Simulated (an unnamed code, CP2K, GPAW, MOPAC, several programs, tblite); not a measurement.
## What each method gives for InBAs2 (ordering on zincblende)

InBAs2 as one 4-atom ordering (R3m) on the zincblende lattice, relaxed with r2SCAN in the unnamed code, was computed with several methods. It is trigonal, R3m (No. 160); conventional cell a = 3.839 Å, c = 19.545 Å, 20.79 Å³ an atom. B has 4 As at 2.05–2.31 Å; In has 4 As at 2.53–2.62 Å; As has 3 B at 2.31 Å and 1 In at 2.62 Å; As has 1 B at 2.05 Å and 3 In at 2.53 Å. Spin-unpolarised throughout. Whether this structure exists isn't addressed.

```cif
data_structure
_symmetry_space_group_name_H-M 'P 1'
_symmetry_Int_Tables_number 1
_cell_length_a 6.8816
_cell_length_b 6.8816
_cell_length_c 6.8816
_cell_angle_alpha 32.397
_cell_angle_beta 32.397
_cell_angle_gamma 32.397
_cell_volume 83.17
loop_
_atom_site_label
_atom_site_type_symbol
_atom_site_fract_x
_atom_site_fract_y
_atom_site_fract_z
_atom_site_occupancy
B1 B 0.99736 0.99736 0.99736 1
In1 In 0.49699 0.49699 0.49699 1
As1 As 0.36302 0.36302 0.36302 1
As2 As 0.89262 0.89262 0.89262 1
```

Gaps and times are for a single point on this cell; volume and bulk modulus come from each method's own relaxation or energy curve at fixed shape, which is too stiff where a cell has free coordinates or axes. Times are rough, from shared hosts (Arm Neoverse V1), and each method has its own mesh and cell size. A double dagger marks a value from a curve with shape and coordinates held. PM7 (MOPAC), GFN2-xTB (tblite) treat a cluster of cells at its zone centre, which samples few k points: where these miss a band edge, the gap comes out too large for that reason alone. Gaps from k meshes are read at a limited set of points (mesh, symmetry points, PBE's band edges), so each method's own least gap may be somewhat smaller. xTB and the PM methods were fitted mostly to molecules, and can miss a solid's gap by electronvolts. Minimal bases can be far off for gaps. d marks a direct gap, i an indirect one (no mark: not told apart), a dash a value that wasn't computed or didn't pass its checks.

```json
{"method": "light PBE (260 eV and a coarse mesh)", "kind": "light plane-wave", "gap (eV)": "overlap 0.25", "own volume (Å³/atom)": "–", "bulk modulus (GPa)": "–", "atoms computed": "4", "processor time": "2.9 s"}
{"method": "PBE/single zeta (GPAW)", "kind": "small basis", "gap (eV)": "overlap 0.22", "own volume (Å³/atom)": "–", "bulk modulus (GPa)": "–", "atoms computed": "4", "processor time": "–"}
{"method": "GFN2-xTB (tblite)", "kind": "tight binding", "gap (eV)": "1.04", "own volume (Å³/atom)": "22.42‡", "bulk modulus (GPa)": "64‡", "atoms computed": "108", "processor time": "–"}
{"method": "PBE", "kind": "semilocal", "gap (eV)": "overlap 0.40", "own volume (Å³/atom)": "21.29", "bulk modulus (GPa)": "73‡", "atoms computed": "4", "processor time": "19 s"}
{"method": "PBE/SZV (CP2K)", "kind": "small basis", "gap (eV)": "0", "own volume (Å³/atom)": "22.40‡", "bulk modulus (GPa)": "68‡", "atoms computed": "4", "processor time": "–"}
{"method": "PM7 (MOPAC)", "kind": "semi-empirical", "gap (eV)": "4.44", "own volume (Å³/atom)": "19.48‡", "bulk modulus (GPa)": "153‡", "atoms computed": "108", "processor time": "–"}
{"method": "r2SCAN", "kind": "semilocal", "gap (eV)": "overlap 0.26", "own volume (Å³/atom)": "20.79", "bulk modulus (GPa)": "81‡", "atoms computed": "4", "processor time": "42 s"}
{"method": "PBE/DZVP (CP2K)", "kind": "small basis", "gap (eV)": "overlap 0.35", "own volume (Å³/atom)": "21.65‡", "bulk modulus (GPa)": "72‡", "atoms computed": "4", "processor time": "–"}
```

Volumes against r2SCAN's: PBE +2.4 %.

Runs without a result: GFN1-xTB (tblite) (single point), PM6 (MOPAC) (single point).

With PBE and r2SCAN the bands overlap or touch, or nearly. Semilocal functionals can close a real gap, so this doesn't show a metal; small gaps of other methods may in turn close between the points read or with spin-orbit coupling, and the solid may be a semimetal.

No spin-orbit coupling is included; it can move band edges with weight on the heavy atoms by tenths of an eV.
